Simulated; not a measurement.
Start of a relaxation of TaTi3N4:

```
Ti Ta N
1.0
     3.09412    0.00000    0.00000
    -1.54706    2.67959    0.00000
     0.00000    0.00000   12.14479
Ti Ta N
3 1 4
Direct
  0.33333 0.66667 0.25000
  0.33333 0.66667 0.50000
  0.33333 0.66667 0.75000
  0.33333 0.66667 0.00000
  0.00000 0.00000 0.87500
  0.00000 0.00000 0.12500
  0.00000 0.00000 0.37500
  0.00000 0.00000 0.62500
```

The calculation used DFT PBE, scalar-relativistic, plane waves, PAW. Cutoff 420 eV, Gaussian smearing, Γ-centred meshes. Cell and atoms relax first on a coarse mesh and then on a finer one. In between, the cell is made exact in the group found at 0.06 Å. In metals the finer mesh still leaves noise of several meV/atom or more. The steps can't lower the symmetry of their start. Collinear spin, starting moments Ti 1.0 (×3) μB.

A guess keeps its type if space group and coordination stay and the shape of the cell changes little (axis ratios within about 15 %, angles within 6°); the volume may change.

Task: Does it keep its structure type, or change into something else?

Result: It keeps its type. The symmetry stays P-6m2 (No. 187). The volume per atom shrinks by 19.3 %, from 12.6 to 10.2 Å³. The shortest distance goes from 2.34 Å (Ta–N and Ti–N) to 2.15 Å (Ti–N). The ratio c/a of the conventional cell changes by a factor of 0.96. Counting neighbours within 15 % of an atom's shortest distance, the start has N 6, Ta 6, Ti 6 and the end N 6, Ta 6, Ti 6.

The zero of energy is the elements' standard structures at the same level (N₂ as a molecule); no fitted shifts are applied.

Task: At what energy does it end?

Result: −1.32 eV/atom. A negative formation energy is needed for stability but isn't enough: competing phases decide.

The last run used collinear spin, a 12×12×4 mesh (in the run's order of axes) for its 8-atom cell and Gaussian smearing of 0.10 eV. These runs have no spin–orbit coupling, which can matter for Ta. The magnetic state reached may not be the lowest. A structure relaxed within its symmetry needn't be a true minimum.

Wall time of the runs with 8 atoms in the input, where recorded: PBE single point, 11 s; PBE cell relaxation (2 runs), 66 s to 3.4 min each. They ran on one thread of Intel Xeon 6975P-C (Granite Rapids). Launch command: `dft run input.yaml --threads 1 --pin off --max-ram 2560MiB --backend cpu --events-out ev --progress --plain --runs-dir out`. Each time covers all that its run computed. The hosts were shared, so the times are rough. The program was a development build.
